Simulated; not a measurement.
A crystal relaxed with r2SCAN has space group Imm2 (No. 44) and a = 2.723 Å, b = 8.172 Å, c = 3.913 Å.

```csv
atom,site,x,y,z
B,4d,0.5000,0.1706,0.5056
Xx,4d,0.0000,0.1858,0.2751
Al,2a,0.0000,0.0000,0.9983
Xx,2b,0.5000,0.0000,0.6903
```

With r2SCAN the valence top lies at Γ and the conduction bottom at T, 3.69 eV higher; the smallest vertical gap, at X, is 3.95 eV. The HSE06 gap is indirect, 4.41 eV (Γ to T), below the direct gap of 4.73 eV at X. PBE gives an indirect gap of 3.14 eV, from Γ to T; the least direct gap is 3.36 eV at X. Meshes: r2SCAN 12×12×12, HSE06 6×6×6, PBE 12×12×12. r2SCAN's ε∞ is 4.6, 4.5 and 4.5 along x, y and z.

**Question.** Which element is Xx?
A. As
B. N
C. Bi
D. P

**Answer.** B. Xx is N: AlB2N3, ordered on the zincblende lattice (Imm2) with 6 atoms a cell. Around B lie 4 N at 1.57–1.64 Å; around N lie 3 B at 1.58–1.64 Å and 1 Al at 1.86 Å; around Al lie 4 N at 1.82–1.86 Å; around N lie 2 B at 1.57 Å and 2 Al at 1.82 Å.

Spin-unpolarised throughout. Whether this structure exists isn't addressed.

Run times: 7 timed runs behind this (inputs of 6 atoms) needed 8.5 s to 4.2 min of wall time each (median 44 s), on 4 threads of Arm Neoverse V1. For example: PBE band structure, 8.5 s; HSE06 single point, 72 s. The times give a sense of scale, and aren't a controlled comparison. The hosts were shared with other jobs. The program was a development build.
